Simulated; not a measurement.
## What a change of settings does: ZrB

First run: DFT, r2SCAN, PAW with the program's default frozen-core files, scalar-relativistic.

Command: `dft run input.yaml --threads 1 --pin off --max-ram 2048MiB --backend cpu --events-out ev --progress --plain --runs-dir out` It took 8.5 s on 1 thread of Arm Neoverse V1 (shared host), peak memory 0.41 GiB.

```yaml
crystal:
  lattice:
    - [0.0, 2.4558621059, 2.4558621059]
    - [2.4558621059, 0.0, 2.4558621059]
    - [2.4558621059, 2.4558621059, 0.0]
  atoms:
    - { symbol: Zr, position: [0.0, 0.0, 0.0] }
    - { symbol: B, position: [0.5, 0.5, 0.5] }
kpoints:
  mp_grid: { grid: [15, 15, 15] }
scf:
  occupations: { method: fermi_dirac, width: 0.05 }
hamiltonian:
  xc: r2scan
  pseudopotentials: { kind: paw }
output:
  forces: true
  stress: true
  eigenvalues: true
  populations: true
```

The cell comes from a relaxation on PAW files under the same functional, begun from a database entry that needn't be the ground state.

It converges in 6 SCF iterations at a pressure of 0.00 GPa, cutoff 500 eV.

The input is then changed:

```diff
   occupations: { method: fermi_dirac, width: 0.05 }
+  n_extra_bands: 2
+  convergence: { dr2_threshold: 1.0e-11 }
 hamiltonian:
```

Q: Predict the outcome of the changed run.

A: It converges in 8 SCF iterations at a pressure of 0.00 GPa, cutoff 500 eV, free energy 0.0 meV/atom against the first run's. Results part of its log:
```
SCF 1 converged in 8 iterations: F = -4352.468776 eV  dr2 = 8.71e-12
  greatest PAW one-centre occupation: 0.989 electrons in one spin orbital (limit 2), on the Zr atom at site 0 (counted from 0), in its partial waves of l = 0
SCF converged after 8 iterations
Free energy (F): -4352.468776 eV
Harris-Foulkes:  -4352.468776 eV  (|F-HF|=1.46e-11)
Internal energy: -4352.459784 eV  (E = F + TS)
E sigma→0 (E₀):  -4352.464280 eV
Entropy (-TS):   -0.008993 eV (-4.496 meV/atom)
Fermi energy:    12.104753 eV
--- Per-component energies (eV) ---
  E_band       = -94.289587
  E_kinetic    = 377.790733
  E_local      = -638.284423  (includes V_loc(G=0)·N_el)
  E_nonlocal   = 90.877370
  E_hartree    = 197.866922
  E_xc         = -186.598262
  E_vxc        = -251.380684  (∫ρ·V_xc dr)
  E_paw        = -3050.651540  (= ΣΔE_a)
  E_vpaw       = -83.245221  (= ΣTr[D̂ρ^β])
  E_aug_tail   = 0.000009  (compensation charges beyond the density's cutoff)
  E_vtau       = 14.218776  (kinetic-family band-sum trace: ∫τ·v_τ [+ j·A + Jᵃ·Aᵃ] dr)
  E_ewald      = -1143.277410
  E_core_change = -0.183184  (= ΣΔE_core)
  E_smearing   = -0.008993  (= −TS)
  E_closure    = 0.000000  (closes the sum)
  Σ components = -4352.468776   (vs F -4352.468776, Δ=0.00e0)
--- Forces (eV/Å), atoms counted from 1 ---
  atom   1  Zr    -0.00000000     0.00000000    -0.00000000
  atom   2  B      0.00000000    -0.00000000     0.00000000
  max |Σ_I F_I| component: 2.01e-30 eV/Å
--- Stress (GPa, compression-positive) ---
        0.000576      -0.000000      -0.000000
        0.000000       0.000576       0.000000
       -0.000000       0.000000       0.000576
  P = ⅓ Tr σ = 0.0006 GPa (0.006 kbar)
--- Band table (eV; the first three rows and the last of 120) ---
  k-point 0: bands = ["-37.0584", "-14.1791", "-14.1791", "-14.1791", "3.4962", "14.0974", "14.0974", "14.0974", "15.3746", "15.3746"]
  k-point 1: bands = ["-37.0558", "-14.2047", "-14.1816", "-14.1816", "3.5997", "13.7109", "13.9978", "13.9978", "14.6621", "14.6621"]
  k-point 2: bands = ["-37.0483", "-14.2765", "-14.1886", "-14.1886", "3.9019", "12.8916", "13.3122", "13.3122", "14.6789", "14.6789"]
  k-point 119: bands = ["-36.9766", "-14.5423", "-14.5198", "-14.3726", "6.2790", "10.7304", "10.9559", "11.3583", "16.5636", "17.0219"]
--- Löwdin populations: 2 sites ---
  site symbol       q [e]
     0     Zr     11.2745
     1      B      3.6914
  spilling = 0.002274 (of n_electrons = 15.000000)
```
